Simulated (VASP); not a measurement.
# Mn3B4 (P6_3/mmc) in VASP: a series of runs

Runs on Mn3B4. Level: PBE. Tasks: single point, relaxation of cell and atoms.

Program: VASP 6.6.1. These are calculated values, not measurements. Logs are shortened: lines on timing, memory, paths and dates and some standing lists are left out, and cuts for length are marked.

### 1 The structure

Symmetry: P6_3/mmc, No. 194, hexagonal system. The conventional cell has a = 2.967 Å, b = 2.967 Å, c = 15.231 Å, α = 90.00°, β = 90.00°, γ = 120.00°. Mn (site symmetry -6m2) is surrounded by 12 B at 2.27 to 2.28 Å. Around Mn (site symmetry 3m) lie 6 B at 2.14 Å. B (site symmetry 3m) is surrounded by 3 B at 1.71 Å. Around B (site symmetry 3m) lie 3 B at 1.71 Å.

The cell was built by a generator and needn't be a form met in nature.

### 2 Single point, PBE, collinear spin, ferromagnetic start

INCAR

```
SYSTEM = Mn3B4
PREC = Normal
ENCUT = 520
EDIFF = 1E-5
ISMEAR = 0
SIGMA = 0.15
LREAL = Auto
LASPH = .TRUE.
NELM = 80
ALGO = Fast
ISIF = 2
LWAVE = .FALSE.
LCHARG = .FALSE.
ISPIN = 2
MAGMOM = 1.85 1.53 1.53 1.53 1.85 1.53 -0.05 -0.06 -0.05 -0.06 -0.05 -0.06 -0.05 -0.06
LORBIT = 11
LMAXMIX = 4
GGA = PE
KPAR = 4
```

KPOINTS

```
Automatic mesh
0
G
  4 4 2
  0 0 0
```

POSCAR

```
Mn3B4
1.0
    2.9674400000      0.0000000000      0.0000000000
   -1.4837200000      2.5698800000      0.0000000000
    0.0000000000      0.0000000000     15.2313100000
Mn B
6 8
Direct
    0.3333330000      0.6666650000      0.2500000000
    0.3333330000      0.6666650000      0.0678120000
    0.3333330000      0.6666650000      0.4321870000
    0.6666670000      0.3333350000      0.5678120000
    0.6666670000      0.3333350000      0.7500000000
    0.6666670000      0.3333350000      0.9321880000
    0.0000000000      0.0000000000      0.3480840000
    0.6666670000      0.3333350000      0.3484040000
    0.0000000000      0.0000000000      0.1519170000
    0.6666670000      0.3333350000      0.1515960000
    0.0000000000      0.0000000000      0.6519160000
    0.3333330000      0.6666650000      0.6515950000
    0.0000000000      0.0000000000      0.8480830000
    0.3333330000      0.6666650000      0.8484040000
```

Potentials or basis: VASP PAW PBE potentials, release 64 (Mn_pv, B).

The run is started by

```console
$ cat potpaw_PBE.64/Mn_pv/POTCAR potpaw_PBE.64/B/POTCAR > POTCAR
$ mpirun -np 4 vasp_std > vasp.out
```

OUTCAR:

```text
SYSTEM = Mn3B4
   PREC = Normal
   ENCUT = 520
   EDIFF = 1E-5
   ISMEAR = 0
   LREAL = Auto
   LASPH = .TRUE.
   NELM = 80
   ISIF = 2
   ISPIN = 2
   LORBIT = 11
   GGA = PE

 ion  position               nearest neighbor table
   1  0.333  0.667  0.250-   9 2.27   9 2.27   9 2.27   7 2.27   7 2.27   7 2.27   8 2.28  10 2.28
                             8 2.28  10 2.28   8 2.28  10 2.28   3 2.77   2 2.77
   2  0.333  0.667  0.068-  10 2.14  10 2.14  10 2.14   9 2.14   9 2.14   9 2.14   6 2.68   6 2.68
                             6 2.68   1 2.77
   3  0.333  0.667  0.432-   8 2.14   8 2.14   8 2.14   7 2.14   7 2.14   7 2.14   4 2.68   4 2.68
                             4 2.68   1 2.77
   4  0.667  0.333  0.568-  12 2.14  12 2.14  12 2.14  11 2.14  11 2.14  11 2.14   3 2.68   3 2.68
                             3 2.68   5 2.77
   5  0.667  0.333  0.750-  13 2.27  13 2.27  13 2.27  11 2.27  11 2.27  11 2.27  14 2.28  14 2.28
                            12 2.28  14 2.28  12 2.28  12 2.28   4 2.77   6 2.77
   6  0.667  0.333  0.932-  14 2.14  14 2.14  14 2.14  13 2.14  13 2.14  13 2.14   2 2.68   2 2.68
                             2 2.68   5 2.77
   7  0.000  0.000  0.348-   8 1.71   8 1.71   8 1.71   3 2.14   3 2.14   3 2.14   1 2.27   1 2.27
                             1 2.27
   8  0.667  0.333  0.348-   7 1.71   7 1.71   7 1.71   3 2.14   3 2.14   3 2.14   1 2.28   1 2.28
                             1 2.28
   9  0.000  0.000  0.152-  10 1.71  10 1.71  10 1.71   2 2.14   2 2.14   2 2.14   1 2.27   1 2.27
                             1 2.27
  10  0.667  0.333  0.152-   9 1.71   9 1.71   9 1.71   2 2.14   2 2.14   2 2.14   1 2.28   1 2.28
                             1 2.28
  11  0.000  0.000  0.652-  12 1.71  12 1.71  12 1.71   4 2.14   4 2.14   4 2.14   5 2.27   5 2.27
                             5 2.27
  12  0.333  0.667  0.652-  11 1.71  11 1.71  11 1.71   4 2.14   4 2.14   4 2.14   5 2.28   5 2.28
                             5 2.28
  13  0.000  0.000  0.848-  14 1.71  14 1.71  14 1.71   6 2.14   6 2.14   6 2.14   5 2.27   5 2.27
                             5 2.27
  14  0.333  0.667  0.848-  13 1.71  13 1.71  13 1.71   6 2.14   6 2.14   6 2.14   5 2.28   5 2.28
                             5 2.28

  LATTYP: Found a hexagonal cell.
 ALAT       =     2.9674400000
 C/A-ratio  =     5.1328114469

  Lattice vectors:

 A1 = (   2.9674400000,   0.0000000000,   0.0000000000)
 A2 = (  -1.4837200000,   2.5698800000,   0.0000000000)
 A3 = (   0.0000000000,   0.0000000000,  15.2313100000)

Analysis of symmetry for initial positions (statically):
=====================================================================
[... 739 lines left out ...]
  band No.  band energies     occupation
      1     -37.8559      1.00000
      2     -37.8099      1.00000
      3     -37.8049      1.00000
      4     -37.7354      1.00000
      5     -37.6552      1.00000
      6     -37.6317      1.00000
[... 517 lines left out ...]
     62      12.0958      0.00000
     63      13.1159      0.00000
 [bands above 63 left out]

------------------------ aborting loop because EDIFF is reached ----------------------------------------

  FORCE on cell =-STRESS in cart. coord.  units (eV):
  Direction    XX          YY          ZZ          XY          YZ          ZX
  --------------------------------------------------------------------------------------
  -------------------------------------------------------------------------------------
  Total        0.1672515      0.1672517     -2.0316225      0.0000000      0.0000000      0.0000000
  in kB        2.3070052      2.3070080    -28.0234463      0.0000000      0.0000000      0.0000000
  external PRESSURE =      -7.8031444 kB  Pullay stress =       0.0000000 kB

 VOLUME and BASIS-vectors are now :
 -----------------------------------------------------------------------------
  energy-cutoff  :      520.00
  volume of cell :      116.15
      direct lattice vectors                 reciprocal lattice vectors
     2.967440000  0.000000000  0.000000000     0.336990807  0.194561614  0.000000000
    -1.483720000  2.569880000  0.000000000     0.000000000  0.389123228  0.000000000
     0.000000000  0.000000000 15.231310000     0.000000000  0.000000000  0.065654235

 POSITION                                       TOTAL-FORCE (eV/Angst)
 -----------------------------------------------------------------------------------
      0.00000      1.71325      3.80783         0.000000      0.000000      0.000000
      0.00000      1.71325      1.03287        -0.000000     -0.000000      0.196608
      0.00000      1.71325      6.58277        -0.000000     -0.000000     -0.196608
      1.48372      0.85663      8.64852         0.000000      0.000000      0.196608
      1.48372      0.85663     11.42348        -0.000000     -0.000000      0.000000
      1.48372      0.85663     14.19844         0.000000      0.000000     -0.196608
      0.00000      0.00000      5.30178        -0.000000     -0.000000      0.066487
      1.48372      0.85663      5.30665        -0.000000     -0.000000      0.066981
      0.00000      0.00000      2.31389        -0.000000     -0.000000     -0.066487
      1.48372      0.85663      2.30901        -0.000000     -0.000000     -0.066981
      0.00000      0.00000      9.92953        -0.000000     -0.000000     -0.066487
      0.00000      1.71325      9.92465        -0.000000      0.000000     -0.066981
      0.00000      0.00000     12.91742        -0.000000     -0.000000      0.066487
      0.00000      1.71325     12.92230        -0.000000      0.000000      0.066981
 -----------------------------------------------------------------------------------
    total drift:                               -0.001025     -0.001845      0.009238

  FREE ENERGIE OF THE ION-ELECTRON SYSTEM (eV)
  ---------------------------------------------------
  free  energy   TOTEN  =      -111.2426354723 eV

  energy  without entropy=     -111.1383232984  energy(sigma->0) =     -111.19047939

 total charge

# of ion       s       p       d       tot
------------------------------------------
    1        0.283   6.356   5.295  11.934
    2        0.318   6.352   5.234  11.904
    3        0.318   6.352   5.234  11.904
    4        0.318   6.352   5.234  11.904
    5        0.283   6.356   5.295  11.934
    6        0.318   6.352   5.234  11.904
    7        0.697   1.358   0.000   2.055
    8        0.694   1.363   0.000   2.057
    9        0.697   1.358   0.000   2.055
   10        0.694   1.363   0.000   2.057
   11        0.697   1.358   0.000   2.055
   12        0.694   1.363   0.000   2.057
   13        0.697   1.358   0.000   2.055
   14        0.694   1.363   0.000   2.057
--------------------------------------------------
tot          7.403  49.003  31.527  87.933

 magnetization (x)

# of ion       s       p       d       tot
------------------------------------------
    1        0.008   0.010   1.808   1.826
    2        0.002  -0.005   1.414   1.410
    3        0.002  -0.005   1.414   1.410
    4        0.002  -0.005   1.414   1.410
    5        0.008   0.010   1.808   1.826
    6        0.002  -0.005   1.414   1.410
    7       -0.011  -0.040   0.000  -0.050
    8       -0.011  -0.044   0.000  -0.055
    9       -0.011  -0.040   0.000  -0.050
   10       -0.011  -0.044   0.000  -0.055
   11       -0.011  -0.040   0.000  -0.050
   12       -0.011  -0.044   0.000  -0.055
   13       -0.011  -0.040   0.000  -0.050
   14       -0.011  -0.044   0.000  -0.055
--------------------------------------------------
tot         -0.066  -0.334   9.272   8.872
```

stdout:

```text
POSCAR found type information on POSCAR MnB
 POSCAR found :  2 types and      14 ions
 scaLAPACK will be used
 LDA part: xc-table for (Slater+PW92), standard interpolation
 POSCAR, INCAR and KPOINTS ok, starting setup
 FFT: planning ... GRIDC
 FFT: planning ... GRID_SOFT
 FFT: planning ... GRID
 WAVECAR not read
 entering main loop
```

It took 43 s on 4 MPI ranks of Intel Xeon Platinum 8488C (Sapphire Rapids), shared host; peak memory 0.24 GiB.

What came out:

```yaml
Free_energy: -111.2426 eV
Pressure: -0.8 GPa
Largest_force: 0.197 eV/Å
Band_gap_on_the_k_mesh: none (metal or under the smearing width)
Net_moment: 8.72 μB per cell
Site_moments: Mn +1.83, +1.41; B -0.05, -0.06 μB
Valence_electrons_inside_the_program's_atomic_spheres: Mn 11.93, 11.90; B 2.06
```

Forces on the atoms (eV/Å):
```
Mn   0.000  0.000  0.000
Mn   0.000  0.000  0.197
Mn   0.000  0.000 -0.197
Mn   0.000  0.000  0.197
Mn   0.000  0.000  0.000
Mn   0.000  0.000 -0.197
B    0.000  0.000  0.066
B    0.000  0.000  0.067
B    0.000  0.000 -0.066
B    0.000  0.000 -0.067
B    0.000  0.000 -0.066
B    0.000  0.000 -0.067
B    0.000  0.000  0.066
B    0.000  0.000  0.067
```

Stress tensor (GPa, compression positive):
```
 0.23  0.00  0.00
 0.00  0.23  0.00
 0.00  0.00 -2.80
```

Levels at points of the mesh, in eV from the Fermi level:
Spin up:
| k point | band 52 | band 53 | band 54 | band 55 | band 56 | band 57 | band 58 | band 59 | band 60 | band 61 |
| --- | --- | --- | --- | --- | --- | --- | --- | --- | --- | --- |
| (0.00, 0.00, 0.00) | -0.96 | -0.66 | -0.54 | -0.54 | -0.45 | 0.23 | 0.61 | 1.00 | 1.00 | 1.09 |
| (0.50, 0.00, 0.00) | -0.47 | -0.34 | -0.34 | -0.17 | -0.03 | 0.03 | 0.44 | 0.48 | 1.06 | 1.21 |
| (0.00, 0.00, 0.50) | -0.66 | -0.66 | -0.66 | -0.51 | -0.51 | 0.39 | 0.39 | 1.03 | 1.03 | 1.04 |
| (0.50, 0.00, 0.50) | -0.47 | -0.35 | -0.34 | 0.00 | 0.00 | 0.34 | 0.34 | 0.46 | 0.46 | 1.82 |
Spin down:
```tsv
k point	band 42	band 43	band 44	band 45	band 46	band 47	band 48	band 49	band 50	band 51
(0.00, 0.00, 0.00)	-0.97	-0.66	-0.66	-0.64	-0.63	-0.29	-0.29	-0.19	-0.19	0.18
(0.50, 0.00, 0.00)	-1.84	-0.51	-0.44	-0.28	0.35	0.49	0.99	1.01	1.08	1.19
(0.00, 0.00, 0.50)	-0.64	-0.64	-0.64	-0.64	-0.64	-0.48	-0.48	-0.48	-0.48	0.49
(0.50, 0.00, 0.50)	-1.85	-0.48	-0.48	-0.09	-0.09	0.98	0.98	1.07	1.07	1.23
```

Caveat: the k mesh is coarse (spacing up to 0.61 Å⁻¹), so the values aren't converged.

### 3 Relaxation of cell and atoms, PBE, collinear spin, ferromagnetic start

This run uses another cell than the first one, of 8.39 Å³/atom, 1.012 times its volume.

INCAR

```
  PREC = Normal
  ENCUT = 520
  EDIFF = 1E-5
  ISMEAR = 0
  SIGMA = 0.15
  LREAL = Auto
  LASPH = T
  NELM = 80
  ALGO = Fast
  ISIF = 3
  LWAVE = F
  LCHARG = F
  ISPIN = 2
  MAGMOM = 1.85 1.53 1.53 1.53 1.85 1.53 -0.05 -0.06 -0.05 -0.06 -0.05 -0.06 -0.05 -0.06
  LORBIT = 11
  LMAXMIX = 4
  GGA = PE
  IBRION = 2
  NSW = 110
  EDIFFG = -0.03
  ISYM = 0
  KPAR = 4
```

KPOINTS

```
Automatic mesh
0
Gamma
  4 4 2
```

POSCAR

```
Mn3B4
1.0
    2.9798587600      0.0265937100     -0.0086231500
   -1.4668985300      2.5483268300     -0.0242357900
   -0.0442610200     -0.1691961500     15.3966507700
Mn B
6 8
Direct
    0.2996380900      0.6608418600      0.2525155900
    0.3451777900      0.6696615100      0.0615174000
    0.3291464600      0.6527454800      0.4306162600
    0.6516373600      0.3568399700      0.5622617000
    0.6668043900      0.3358671300      0.7516860200
    0.6626227500      0.3400188800      0.9318899400
    0.9658038100      0.9776395900      0.3499591700
    0.6401685900      0.3403961100      0.3483039900
    0.9770095500      0.9985116900      0.1574354200
    0.6911518700      0.3492802100      0.1488244500
    0.9924845800      0.9893935100      0.6534720000
    0.3554034700      0.6423771600      0.6503175000
    0.9913471700      0.0019904300      0.8450717200
    0.3043323200      0.6671532900      0.8460139400
```

Potentials or basis: VASP PAW PBE potentials, release 64 (Mn_pv, B).

The run is started by

```console
$ cat potpaw_PBE.64/Mn_pv/POTCAR potpaw_PBE.64/B/POTCAR > POTCAR
$ mpirun -np 4 vasp_std > vasp.out
```

Wall time 26 min (4 MPI ranks of Intel Xeon Platinum 8488C (Sapphire Rapids), shared host); peak memory 0.33 GiB.

Results (log left out):

| Property | Result |
| --- | --- |
| Free energy | -111.2432 eV |
| Relaxed volume | 8.26 Å³/atom |
| Relaxed cell | a = 2.979 Å, b = 2.978 Å, c = 15.060 Å, α = 89.97°, β = 89.98°, γ = 120.02° |
| Space group after relaxing (to 0.05 Å) | P6_3mc (No. 186) |
| Energy gained by relaxing | 52.2 meV/atom |
| Ionic steps | 28 |
| Pressure after relaxing | -0.1 GPa |
| Largest force after relaxing | 0.024 eV/Å |
| Band gap on the k mesh | none (metal or under the smearing width) |
| Net moment | 7.71 μB per cell |
| Site moments | Mn +1.64, +2.06, +1.18, +1.75, +1.58, -0.01; B -0.04, -0.06, -0.07, -0.01, -0.02 μB |
| Valence electrons inside the program's atomic spheres | Mn 11.97, 11.85, 11.96, 11.90, 11.99; B 2.05, 2.06 |

Forces on the atoms (eV/Å):
```
Mn   0.007 -0.001  0.007
Mn  -0.010  0.004  0.004
Mn   0.010 -0.012  0.019
Mn   0.008 -0.002  0.008
Mn  -0.003 -0.006 -0.001
Mn  -0.007  0.003  0.010
B    0.002  0.008  0.013
B   -0.002  0.005  0.000
B   -0.001 -0.005 -0.021
B    0.005 -0.005 -0.007
B   -0.003  0.000  0.000
B    0.006  0.000  0.002
B   -0.007  0.006 -0.012
B   -0.005  0.006 -0.020
```

Stress tensor (GPa, compression positive):
```
-0.06  0.04  0.04
 0.04 -0.09 -0.18
 0.04 -0.18 -0.04
```

The path:
```
step  energy change (eV)  largest force (eV/Å)  pressure (GPa)  volume (Å³)
   1              0.0000                2.5553           -0.93       117.50
   2             -0.4980                1.4292           -0.95       116.64
   3             -0.5557                0.8059           -1.64       116.86
   4             -0.6663                0.5123            1.33       115.38
   5             -0.6685                0.5708            1.93       115.15
   6             -0.7136                0.2660           -0.51       116.13
   7             -0.7136                0.2654           -0.38       116.13
   8             -0.7249                0.1617           -0.34       116.00
   9             -0.7250                0.1314           -0.39       116.01
  10             -0.7283                0.0513            0.42       115.66
  11             -0.7284                0.0448            0.16       115.66
  12             -0.7286                0.0454            0.10       115.73
  13             -0.7287                0.0749           -0.15       115.78
  14             -0.7292                0.0636           -0.10       115.74
  15             -0.7294                0.0564           -0.17       115.71
  16             -0.7301                0.0408            0.07       115.58
  17             -0.7303                0.0463            0.28       115.55
  18             -0.7303                0.0365            0.03       115.65
  19             -0.7303                0.0423            0.08       115.67
  20             -0.7303                0.0521           -0.06       115.71
  21             -0.7304                0.0456           -0.09       115.68
  22             -0.7307                0.0421            0.03       115.71
  23             -0.7308                0.0552            0.08       115.74
  24             -0.7307                0.0514           -0.20       115.80
  25             -0.7307                0.0482           -0.17       115.80
  26             -0.7311                0.0389           -0.12       115.74
  27             -0.7312                0.0373           -0.06       115.71
  28             -0.7314                0.0242           -0.06       115.66
```

Final structure:
```yaml
crystal:
  lattice:
    - [2.97857, -0.00022, 0.00053]
    - [-1.48939, 2.57843, 0.00075]
    - [0.00350, 0.00759, 15.06022]
  atoms:
    - { symbol: Mn, position: [0.32118, 0.66442, 0.24901] }
    - { symbol: Mn, position: [0.32534, 0.66473, 0.06602] }
    - { symbol: Mn, position: [0.31946, 0.66356, 0.43025] }
    - { symbol: Mn, position: [0.66035, 0.33516, 0.56725] }
    - { symbol: Mn, position: [0.65975, 0.33279, 0.74970] }
    - { symbol: Mn, position: [0.65979, 0.33216, 0.92831] }
    - { symbol: B, position: [0.98667, 0.99703, 0.34798] }
    - { symbol: B, position: [0.65331, 0.33033, 0.34912] }
    - { symbol: B, position: [0.99033, 0.99814, 0.15278] }
    - { symbol: B, position: [0.65699, 0.33146, 0.15290] }
    - { symbol: B, position: [0.99307, 0.00080, 0.65196] }
    - { symbol: B, position: [0.32645, 0.66756, 0.65156] }
    - { symbol: B, position: [0.99335, 0.99893, 0.84565] }
    - { symbol: B, position: [0.32670, 0.66566, 0.84740] }
```

Levels at points of the mesh, in eV from the Fermi level:
Spin up:
```csv
k point,band 53,band 54,band 55,band 56,band 57,band 58
"(0.00, 0.00, 0.00)",-0.52,-0.50,-0.49,-0.25,0.54,0.89
"(0.50, 0.00, 0.00)",-0.33,-0.20,-0.09,0.00,0.07,0.37
"(0.00, 0.50, 0.00)",-0.33,-0.20,-0.10,0.00,0.07,0.40
"(0.50, 0.50, 0.00)",-0.33,-0.20,-0.10,0.00,0.07,0.39
"(0.00, 0.00, 0.50)",-0.54,-0.54,-0.39,-0.31,0.62,0.75
"(0.50, 0.00, 0.50)",-0.33,-0.08,-0.01,0.04,0.25,0.37
"(0.00, 0.50, 0.50)",-0.33,-0.09,-0.01,0.04,0.25,0.40
"(0.50, 0.50, 0.50)",-0.33,-0.09,-0.01,0.04,0.25,0.39
```
Spin down:
```csv
k point,band 42,band 43,band 44,band 45,band 46,band 47,band 48,band 49,band 50,band 51
"(0.00, 0.00, 0.00)",-1.13,-0.92,-0.87,-0.86,-0.63,-0.41,-0.41,-0.36,-0.36,0.12
"(0.50, 0.00, 0.00)",-1.87,-0.79,-0.53,-0.42,0.05,0.21,0.49,0.85,0.87,0.91
"(0.00, 0.50, 0.00)",-1.89,-0.78,-0.48,-0.43,0.05,0.21,0.48,0.85,0.87,0.91
"(0.50, 0.50, 0.00)",-1.88,-0.78,-0.49,-0.43,0.05,0.21,0.48,0.85,0.87,0.91
"(0.00, 0.00, 0.50)",-0.94,-0.91,-0.77,-0.77,-0.67,-0.66,-0.64,-0.50,-0.50,0.34
"(0.50, 0.00, 0.50)",-1.87,-0.79,-0.54,-0.34,-0.09,0.07,0.83,0.87,0.91,0.95
"(0.00, 0.50, 0.50)",-1.89,-0.79,-0.49,-0.34,-0.10,0.07,0.83,0.87,0.91,0.95
"(0.50, 0.50, 0.50)",-1.88,-0.79,-0.50,-0.34,-0.10,0.07,0.83,0.87,0.91,0.95
```

Caveat: the k mesh is coarse (spacing up to 0.61 Å⁻¹), so the values aren't converged.
